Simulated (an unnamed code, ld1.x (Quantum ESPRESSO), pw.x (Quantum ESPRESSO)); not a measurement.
Equation-of-state test of one TM potential (manganese)

* Element: manganese (Mn)
* Generator: ld1.x (Quantum ESPRESSO) 7.5
* Type: norm-conserving Troullier–Martins (Kleinman–Bylander form)
* Functional: PBE
* Relativity: scalar-relativistic
* Frozen core: [Ar]
* Valence charge: 7
* Reference configuration: 3d5 4s2 4p0
* Partial waves: 4s (bound): rc 2.80 bohr; 4p (bound, empty): rc 2.35 bohr; 3d (bound): rc 1.95 bohr
* Local potential: all-electron potential smoothed inside 2.75 bohr (lloc = -1)
* Core correction: Bessel-smoothed model core inside 1.85 bohr

Crystal test: bcc Mn in pw.x 7.5, no spin, 16³ k-points, Fermi–Dirac smearing 0.01 Ry, cutoffs 135/540 Ry. The reference is all-electron LAPW (unnamed code) with the same functional, mesh and smearing; V0 and B0 come from Birch–Murnaghan fits to the pressures at five volumes. Errors are pseudo minus all-electron; Δ is the rms difference of the E(V) curves that follow from these fits, minima aligned, over ±6 % about the mean V0. Mesh and smearing are coarse, so the numbers serve the comparison and aren't converged zero-temperature values; the lattice is a test structure that the element need not adopt. Spin polarisation and strong correlation are left out, which matters for this element.

All-electron: a0 = 2.787 Å (V0 = 10.82 Å³/atom), B0 = 273.1 GPa.

**Question.** How far does the potential miss the all-electron equation of state?

**Answer.** mean pressure error (GPa): +11.61; a0 (Å): 2.823; a0 error (%): +1.31; B0 error (%): -2.0; Δ (meV/atom): 25.7. The largest radius (2.80 bohr) exceeds half the bond length (2.28 bohr), so the spheres overlap, which is one possible source of error among others. This is a poor potential for the solid.

```tsv
V (Å³/atom)	P all-electron (GPa)	P pseudo (GPa)
10.270	16.05	30.07
10.540	7.62	20.31
10.810	0.27	11.76
11.080	-6.15	4.27
11.351	-11.73	-2.27
```

**Question.** At the middle volume, how do free energy and pressure move when the wave cutoff is lowered (ecutrho kept at four times it)?

**Answer.**

```csv
cutoff (Ry),shift of F (meV/atom),shift of P (GPa)
61,+408.5,-47.29
81,+17.2,-0.16
108,+10.0,-0.26
```

The run at the middle volume (145 k-points, 6 iterations) took about 24 s on one core of a shared host (Neoverse-V2, 96 threads, 742 GiB, load 22).
